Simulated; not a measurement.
# Dielectric response of SnO2 (110) films

How well do thin rutile SnO2 (110) films screen a perpendicular field?

Method: plane-wave DFT, PBEsol, built-in PAW.

This is a report of a sequence of runs, with most program output left out.

**1. The structure**

The cell holds 12 atoms: 8 O and 4 Sn. Cell: a = 3.186 Å, b = 6.699 Å, c = 23.935 Å, α = 90.0°, β = 90.0°, γ = 90.0°. It derives from SnO2 (rutile SnO2). Vacuum lies along c.

**2. Relaxing the film, 12 atoms, units 2**

The structure is relaxed first, because levels and dipoles at a surface follow the positions of the outer atoms.

File input.yaml:

```yaml
crystal:
  lattice:
    - [3.186, 0.0, 0.0]
    - [0.0, 6.69912964, 0.0]
    - [0.0, 0.0, 23.9354288654]
  atoms:
    - { symbol: O, position: [0.0, 0.5, 0.3760116458] }
    - { symbol: Sn, position: [0.0, 0.0, 0.4300291455] }
    - { symbol: Sn, position: [0.5, 0.5, 0.4300291455] }
    - { symbol: O, position: [0.5, 0.807, 0.4300291455] }
    - { symbol: O, position: [0.5, 0.193, 0.4300291455] }
    - { symbol: O, position: [0.0, 0.5, 0.4840466452] }
    - { symbol: O, position: [0.0, 0.0, 0.5159533548] }
    - { symbol: Sn, position: [0.0, 0.5, 0.5699708545] }
    - { symbol: Sn, position: [0.5, 0.0, 0.5699708545] }
    - { symbol: O, position: [0.5, 0.307, 0.5699708545] }
    - { symbol: O, position: [0.5, 0.693, 0.5699708545] }
    - { symbol: O, position: [0.0, 0.0, 0.6239883542] }
kpoints:
  mp_grid: { grid: [10, 6, 1] }
hamiltonian:
  xc: pbesol
scf:
  occupations: { method: fermi_dirac, width: 0.03 }
  convergence: { dr2_threshold: 1.0e-09 }
efield:
  axis: 3
  dipole_correction: true
  ramp_position: 0.97
  ramp_width: 0.06
relax:
  f_tol: 0.003
  max_steps: 100
output:
  write_potential: true
  write_density: true
  volumetric_format: npy
```

Run with:

```console
dft run input.yaml --threads 4 --pin off --max-ram 16384MiB --backend cpu --events-out ev --progress --plain --runs-dir out
```

It took 2.2 min on 4 threads of Arm Neoverse V1, shared host; peak memory 1.3 GiB; 8.6 min of CPU time.

The steps of the relaxation:

```
step  energy less that of the first step (eV)  largest force component (eV/Å)
   1                                   0.0000                          2.9103
   2                                  -1.0812                          1.5959
   3                                  -1.3605                          0.2781
   4                                  -1.3673                          0.0757
   5                                  -1.3667                          0.1802
   6                                  -1.3687                          0.0081
   7                                  -1.3687                          0.0012
```

Relaxation step 5 was tried and not accepted.

Forces are held to the 4 operations that the run works with; a distortion that breaks them can't arise in this run.

The atoms that moved most (Å):

| atom | dx | dy | dz | length |
| --- | --- | --- | --- | --- |
| Sn9 | 0.000 | 0.000 | 0.375 | 0.375 |
| Sn3 | 0.000 | 0.000 | -0.375 | 0.375 |
| Sn8 | 0.000 | 0.000 | -0.263 | 0.263 |
| Sn2 | 0.000 | 0.000 | 0.263 | 0.263 |
| O12 | 0.000 | 0.000 | 0.249 | 0.249 |
| O1 | 0.000 | 0.000 | -0.249 | 0.249 |
| O7 | 0.000 | 0.000 | 0.187 | 0.187 |
| O6 | 0.000 | 0.000 | -0.187 | 0.187 |

Numbers from this step:

```
gap on the k-mesh             : 1.314 eV
dipole along the normal       : 6.52e-7 e·Å
ionisation energy, upper face : 7.840 eV
electron affinity, upper face : 6.526 eV
```

Running mean over 3.35 Å of the planar mean; the ramp of the sawtooth is left out. Table of electron's electrostatic potential energy less the Fermi level by z:

z (Å), electron's electrostatic potential energy less the Fermi level (eV) and a bar from the least value:
```
      3.0       7.14 ##############################
      3.5       7.14 ##############################
      4.0       7.14 ##############################
      4.5       7.14 ##############################
      5.0       7.14 ##############################
      5.5       7.14 ##############################
      6.0       7.12 ##############################
      6.5       7.02 ##############################
      7.0       6.52 ############################
      7.5       5.59 #########################
      8.0       4.34 #####################
      8.5       2.34 ###############
      9.0       0.28 ########
      9.5      -1.15 ####
     10.0      -2.17 #
     10.5      -2.28 
     11.0      -2.35 
     11.5      -2.36 
     12.0      -2.13 #
     12.5      -2.40 
     13.0      -2.32 
     13.5      -2.29 
     14.0      -2.09 #
     14.5      -0.98 ####
     15.0       0.51 #########
     15.5       2.63 ################
     16.0       4.55 ######################
     16.5       5.72 ##########################
     17.0       6.61 ############################
     17.5       7.05 ##############################
     18.0       7.12 ##############################
     18.5       7.14 ##############################
     19.0       7.14 ##############################
     19.5       7.14 ##############################
     20.0       7.14 ##############################
     20.5       7.14 ##############################
```

The relaxation took 7 steps and lowered the energy by 1.4 eV; the largest force on the free atoms ends at 0.0012 eV/Å.

The gap is 1.31 eV, with the valence edge 7.84 eV and the conduction edge 6.53 eV under the upper vacuum level.

**3. Single point on the relaxed film, 12 atoms, units 2**

The film was relaxed beforehand; a single point on the relaxed positions gives its levels and potential.

input.yaml, the sections that differ from step 2:

```yaml
crystal:
  lattice:
    - [3.186, 0.0, 0.0]
    - [0.0, 6.69912964, 0.0]
    - [0.0, 0.0, 23.9354288654]
  atoms:
    - { symbol: O, position: [0.0, 0.5, 0.3656040982] }
    - { symbol: Sn, position: [0.0, 0.0, 0.4410064736] }
    - { symbol: Sn, position: [0.5, 0.5, 0.4143773167] }
    - { symbol: O, position: [0.5, 0.813064884, 0.4249363102] }
    - { symbol: O, position: [0.5, 0.186935116, 0.4249363102] }
    - { symbol: O, position: [0.0, 0.5, 0.4762459908] }
    - { symbol: O, position: [0.0, 0.0, 0.5237540107] }
    - { symbol: Sn, position: [0.0, 0.5, 0.5589935255] }
    - { symbol: Sn, position: [0.5, 0.0, 0.5856226864] }
    - { symbol: O, position: [0.5, 0.313064882, 0.575063683] }
    - { symbol: O, position: [0.5, 0.686935118, 0.575063683] }
    - { symbol: O, position: [0.0, 0.0, 0.6343959116] }
output:
  eigenvalues: true
  write_potential: true
  write_density: true
  volumetric_format: npy
# kpoints, hamiltonian, scf, efield: as in step 2
# relax: removed
```

It took 31 s on 4 threads; peak memory 1.5 GiB; 2 min of CPU time.

This step gave:

```
dipole along the normal : 9.05e-6 e·Å
```

Running mean over 3.35 Å of the planar mean; the ramp of the sawtooth is left out. The electron's electrostatic potential energy less the Fermi level by z:

z (Å), electron's electrostatic potential energy less the Fermi level (eV) and a bar from the least value:
```
        3       7.14 ##############################
        4       7.14 ##############################
        5       7.14 ##############################
        6       7.12 ##############################
        7       6.52 ############################
        8       4.34 #####################
        9       0.28 ########
       10      -2.17 #
       11      -2.35 
       12      -2.13 #
       13      -2.32 
       14      -2.09 #
       15       0.51 #########
       16       4.55 ######################
       17       6.61 ############################
       18       7.12 ##############################
       19       7.14 ##############################
       20       7.14 ##############################
```

The gap is 1.31 eV, with the valence edge 7.84 eV and the conduction edge 6.53 eV under the upper vacuum level.

**4. Atoms held, 12 atoms, units 2, field 0.05 V/Å**

A sawtooth potential applies the field, turning back in the middle of the vacuum. With the dipole correction the typed value is the field outside the slab. The induced dipole is small, so the SCF threshold is tight.

input.yaml: that of step 3 with these lines changed.

```diff
@@ -24,3 +24,3 @@
   occupations: { method: fermi_dirac, width: 0.03 }
-  convergence: { dr2_threshold: 1.0e-09 }
+  convergence: { dr2_threshold: 1.0e-10 }
 efield:
@@ -30,4 +30,4 @@
   ramp_width: 0.06
+  amplitude: 0.05
 output:
-  eigenvalues: true
   write_potential: true
```

Run time: 34 s. Hardware: 4 threads; peak memory 1.5 GiB.

Numbers from this step:

* gap on the k-mesh: 1.292 eV
* dipole along the normal: 0.03466 e·Å

The dipole is 0.0347 e·Å, and the gap on the mesh 1.292 eV.

**5. Atoms held, 12 atoms, units 2, field -0.05 V/Å**

input.yaml: that of step 4 with these lines changed.

```diff
@@ -30,3 +30,3 @@
   ramp_width: 0.06
-  amplitude: 0.05
+  amplitude: -0.05
 output:
```

It took 35 s on 4 threads; peak memory 1.5 GiB; 2.3 min of CPU time.

The dipole is -0.0347 e·Å, and the gap on the mesh 1.292 eV.

**6. Response with the atoms held, 12 atoms, units 2**

This step: plane-wave DFT, PBEsol, built-in PAW; response to a field along the normal, atoms held.

The two fields give this film's response with the atoms held: the electronic part.

This step gave:

- equivalent conductor thickness p/(ε₀AE): 5.878 Å
- distance between the outer atoms: 6.434 Å
- thickness: 6.699 Å

Local field over the applied field, running mean. From the potentials at -0.05 and 0.05 V/Å; running mean over 3.35 Å, taken twice. The local field over applied field by z:

| z (Å) | local field over applied field |
| --- | --- |
| 3.89 | 0.977 |
| 4.34 | 0.998 |
| 4.79 | 0.994 |
| 5.24 | 0.984 |
| 5.68 | 0.967 |
| 5.98 | 0.949 |
| 6.43 | 0.911 |
| 6.88 | 0.858 |
| 7.33 | 0.792 |
| 7.78 | 0.712 |
| 8.23 | 0.624 |
| 8.68 | 0.533 |
| 9.13 | 0.446 |
| 9.57 | 0.369 |
| 9.87 | 0.324 |
| 10.32 | 0.27 |
| 10.77 | 0.230 |
| 11.22 | 0.205 |
| 11.67 | 0.191 |
| 12.12 | 0.189 |
| 12.57 | 0.199 |
| 13.01 | 0.220 |
| 13.46 | 0.255 |
| 13.91 | 0.305 |
| 14.21 | 0.346 |
| 14.66 | 0.419 |
| 15.11 | 0.504 |
| 15.56 | 0.593 |
| 16.01 | 0.683 |
| 16.46 | 0.766 |
| 16.90 | 0.838 |
| 17.35 | 0.895 |
| 17.80 | 0.938 |
| 18.10 | 0.958 |
| 18.55 | 0.980 |
| 19.00 | 0.991 |
| 19.45 | 0.997 |
| 19.90 | 0.996 |

Electrons, planar mean, per unit field. Table of induced electron density by z:

```csv
z (Å),induced electron density (e/Å³ per V/Å)
3.89,7.6e-8
4.34,3.9e-7
4.79,1.2e-6
5.24,4.2e-6
5.68,1.4e-5
5.98,3.1e-5
6.43,9.5e-5
6.88,2.8e-4
7.33,7.6e-4
7.78,0.00176
8.23,0.00254
8.68,0.00115
9.13,0.00246
9.57,0.00126
9.87,-1.4e-4
10.32,6.7e-4
10.77,-3.3e-4
11.22,-9.5e-4
11.67,8.4e-4
12.12,-6.1e-4
12.57,6.9e-4
13.01,5.9e-4
13.46,-5.5e-4
13.91,4.1e-4
14.21,-6.3e-4
14.66,-0.00205
15.11,-0.00156
15.56,-0.00232
16.01,-0.00215
16.46,-0.00103
16.90,-3.9e-4
17.35,-1.4e-4
17.80,-4.5e-5
18.10,-2.1e-5
18.55,-6.3e-6
19.00,-1.9e-6
19.45,-5.0e-7
19.90,-1.8e-7
```

By hand: between -0.05 and 0.05 V/Å the dipole changes by 0.06933 e·Å, a slope of 0.6933 e·Å²/V. A perfect conductor of thickness t has p = ε₀AEt, so t = 180.95 × 0.6933 / 21.343 = 5.88 Å (e/ε₀ = 180.95 V·Å, A in Å²).

The induced dipole is that of a conductor 5.88 Å thick.

**7. Field on, atoms free, 12 atoms, field 0.05 V/Å**

This step: plane-wave DFT, PBEsol, built-in PAW.

Now the atoms may follow the field. A weak field makes forces of meV/Å to tens of meV/Å, so the force tolerance is set well below the usual one.

input.yaml: that of step 5 with these lines changed.

```diff
@@ -30,3 +30,6 @@
   ramp_width: 0.06
-  amplitude: -0.05
+  amplitude: 0.05
+relax:
+  f_tol: 0.0006
+  max_steps: 70
 output:
```

The job ended after 64 s (4 threads; peak memory 1.3 GiB).

No atom moved by 0.005 Å in the relaxation.

Numbers from this step:

* gap on the k-mesh: 1.309 eV
* dipole along the normal: 0.03951 e·Å

The relaxation took 3 steps and lowered the energy by 1.2e-4 eV; the largest force on the free atoms ends at 4.7e-4 eV/Å.

The dipole is 0.0395 e·Å, and the gap on the mesh 1.309 eV.

**8. Field on, atoms free, 12 atoms, field -0.05 V/Å**

The opposite sign, again from the field-free geometry; the difference of the two cancels what relaxes without a field.

input.yaml: that of step 7 with these lines changed.

```diff
@@ -30,3 +30,3 @@
   ramp_width: 0.06
-  amplitude: 0.05
+  amplitude: -0.05
 relax:
```

It took 64 s on 4 threads; peak memory 1.3 GiB.

No atom moved by 0.005 Å in the relaxation.

The relaxation took 3 steps and lowered the energy by 1.2e-4 eV; the largest force on the free atoms ends at 4.7e-4 eV/Å.

The dipole is -0.0395 e·Å, and the gap on the mesh 1.309 eV.

**9. Response with the atoms relaxed, 12 atoms, units 2**

This step: plane-wave DFT, PBEsol, built-in PAW; response to a field along the normal, atoms relaxed.

The two relaxed runs give the static response.

This step gave:

- equivalent conductor thickness p/(ε₀AE): 6.699 Å

Local field over the applied field, running mean. From the potentials at -0.05 and 0.05 V/Å; running mean over 3.35 Å, taken twice. Table of local field over applied field by z:

```
z (Å)  local field over applied field
  4.0                           0.991
  4.5                           0.997
  5.0                           0.991
  5.5                           0.980
  6.0                           0.956
  6.5                           0.900
  7.0                           0.828
  7.5                           0.745
  8.0                           0.634
  8.5                           0.508
  9.0                           0.384
  9.5                           0.280
 10.0                           0.208
 10.5                           0.134
 11.0                          0.0877
 11.5                          0.0745
 12.0                          0.0714
 12.5                          0.0755
 13.0                          0.0905
 13.5                           0.143
 14.0                           0.217
 14.5                           0.290
 15.0                           0.400
 15.5                           0.524
 16.0                           0.650
 16.5                           0.757
 17.0                           0.838
 17.5                           0.909
 18.0                           0.960
 18.5                           0.981
 19.0                           0.993
 19.5                           0.998
```

The induced dipole is that of a conductor 6.70 Å thick.

**10. Relaxing the film, 18 atoms, units 3**

This step: plane-wave DFT, PBEsol, built-in PAW.

System of this step: SnO2 (110), 3 units. The cell holds 18 atoms: 12 O and 6 Sn. Cell: a = 3.186 Å, b = 6.699 Å, c = 27.285 Å, α = 90.0°, β = 90.0°, γ = 90.0°. It derives from SnO2 (rutile SnO2). Vacuum lies along c.

The next thickness, treated alike, so that differences show the interior and the faces cancel.

File input.yaml:

```yaml
crystal:
  lattice:
    - [3.186, 0.0, 0.0]
    - [0.0, 6.69912964, 0.0]
    - [0.0, 0.0, 27.2849936879]
  atoms:
    - { symbol: O, position: [0.0, 0.5, 0.3298516431] }
    - { symbol: Sn, position: [0.0, 0.0, 0.3772378377] }
    - { symbol: Sn, position: [0.5, 0.5, 0.3772378377] }
    - { symbol: O, position: [0.5, 0.807, 0.3772378377] }
    - { symbol: O, position: [0.5, 0.193, 0.3772378377] }
    - { symbol: O, position: [0.0, 0.5, 0.4246240324] }
    - { symbol: O, position: [0.0, 0.0, 0.4526138054] }
    - { symbol: Sn, position: [0.0, 0.5, 0.5] }
    - { symbol: Sn, position: [0.5, 0.0, 0.5] }
    - { symbol: O, position: [0.5, 0.307, 0.5] }
    - { symbol: O, position: [0.5, 0.693, 0.5] }
    - { symbol: O, position: [0.0, 0.0, 0.5473861946] }
    - { symbol: O, position: [0.0, 0.5, 0.5753759676] }
    - { symbol: Sn, position: [0.0, 0.0, 0.6227621623] }
    - { symbol: Sn, position: [0.5, 0.5, 0.6227621623] }
    - { symbol: O, position: [0.5, 0.807, 0.6227621623] }
    - { symbol: O, position: [0.5, 0.193, 0.6227621623] }
    - { symbol: O, position: [0.0, 0.5, 0.6701483569] }
kpoints:
  mp_grid: { grid: [10, 6, 1] }
hamiltonian:
  xc: pbesol
scf:
  occupations: { method: fermi_dirac, width: 0.03 }
  convergence: { dr2_threshold: 1.0e-09 }
efield:
  axis: 3
  dipole_correction: true
  ramp_position: 0.97
  ramp_width: 0.06
relax:
  f_tol: 0.003
  max_steps: 100
output:
  write_potential: true
  write_density: true
  volumetric_format: npy
```

Wall time 3.9 min (4 threads); peak memory 1.9 GiB.

The steps of the relaxation:

```csv
step,energy less that of the first step (eV),largest force component (eV/Å)
1,0.0000,2.5634
2,-0.8037,0.9391
3,-0.8883,0.1353
4,-0.8900,0.0234
5,-0.8901,0.0048
6,-0.8901,0.0007
```

Forces are held to the 4 operations that the run works with; a distortion that breaks them can't arise in this run.

The atoms that moved most (Å):

```csv
atom,dx,dy,dz,length
O4,0.000,0.049,-0.222,0.228
O5,0.000,-0.049,-0.222,0.228
O16,0.000,0.049,0.222,0.228
O17,0.000,-0.049,0.222,0.228
Sn15,0.000,0.000,0.175,0.175
Sn3,0.000,0.000,-0.175,0.175
O18,0.000,0.000,0.069,0.069
O1,0.000,0.000,-0.069,0.069
```

The relaxation took 6 steps and lowered the energy by 0.89 eV; the largest force on the free atoms ends at 7.1e-4 eV/Å.

The gap is 0.88 eV.

**11. Single point on the relaxed film, 18 atoms, units 3**

File input.yaml:

```yaml
crystal:
  lattice:
    - [3.186, 0.0, 0.0]
    - [0.0, 6.69912964, 0.0]
    - [0.0, 0.0, 27.2849936879]
  atoms:
    - { symbol: O, position: [0.0, 0.5, 0.3273116618] }
    - { symbol: Sn, position: [0.0, 0.0, 0.3786540258] }
    - { symbol: Sn, position: [0.5, 0.5, 0.3708312094] }
    - { symbol: O, position: [0.5, 0.8143476144, 0.369093999] }
    - { symbol: O, position: [0.5, 0.1856523856, 0.369093999] }
    - { symbol: O, position: [0.0, 0.5, 0.4242373902] }
    - { symbol: O, position: [0.0, 0.0, 0.451941072] }
    - { symbol: Sn, position: [0.0, 0.5, 0.5000000025] }
    - { symbol: Sn, position: [0.5, 0.0, 0.4999999999] }
    - { symbol: O, position: [0.5, 0.3017553287, 0.4999999991] }
    - { symbol: O, position: [0.5, 0.6982446713, 0.4999999991] }
    - { symbol: O, position: [0.0, 0.0, 0.548058927] }
    - { symbol: O, position: [0.0, 0.5, 0.5757626141] }
    - { symbol: Sn, position: [0.0, 0.0, 0.621345973] }
    - { symbol: Sn, position: [0.5, 0.5, 0.6291687913] }
    - { symbol: O, position: [0.5, 0.8143476146, 0.6309059991] }
    - { symbol: O, position: [0.5, 0.1856523854, 0.6309059991] }
    - { symbol: O, position: [0.0, 0.5, 0.6726883387] }
kpoints:
  mp_grid: { grid: [10, 6, 1] }
hamiltonian:
  xc: pbesol
scf:
  occupations: { method: fermi_dirac, width: 0.03 }
  convergence: { dr2_threshold: 1.0e-09 }
efield:
  axis: 3
  dipole_correction: true
  ramp_position: 0.97
  ramp_width: 0.06
output:
  eigenvalues: true
  write_potential: true
  write_density: true
  volumetric_format: npy
  elf: true
```

The job ended after 66 s (4 threads; peak memory 2.2 GiB; 4.4 min of CPU time).

The gap is 0.88 eV.

**12. Atoms held, 18 atoms, units 3, field 0.05 V/Å**

input.yaml: that of step 11 with these lines changed.

```diff
@@ -30,3 +30,3 @@
   occupations: { method: fermi_dirac, width: 0.03 }
-  convergence: { dr2_threshold: 1.0e-09 }
+  convergence: { dr2_threshold: 1.0e-10 }
 efield:
@@ -36,4 +36,4 @@
   ramp_width: 0.06
+  amplitude: 0.05
 output:
-  eigenvalues: true
   write_potential: true
@@ -41,2 +41 @@
   volumetric_format: npy
-  elf: true
```

Run time: 74 s. Hardware: 4 threads; peak memory 2.2 GiB; 4.9 min of CPU time.

The dipole is 0.0496 e·Å, and the gap on the mesh 0.836 eV.

**13. Single point, 18 atoms, units 3, field -0.05 V/Å**

input.yaml: that of step 12 with these lines changed.

```diff
@@ -36,3 +36,3 @@
   ramp_width: 0.06
-  amplitude: 0.05
+  amplitude: -0.05
 output:
```

It took 75 s on 4 threads; peak memory 2.2 GiB.

The dipole is -0.0496 e·Å, and the gap on the mesh 0.836 eV.

(Part 1 of 3 ends here.)

[Logs are printed without paths, hosts, clocks, repeated set-up lines and the standing remarks that a program may print on its own settings, such as how far it seeks lower states.]

[Hosts, paths, dates, database ids (printed as entryN), source tags and the programs' standing remarks are cut or masked in the printed files.]

[Maps of the electrostatic potential energy from the program leave out the sawtooth potential of an applied field or a dipole correction, so their vacuum need not be flat; planar profiles and work functions include it.]
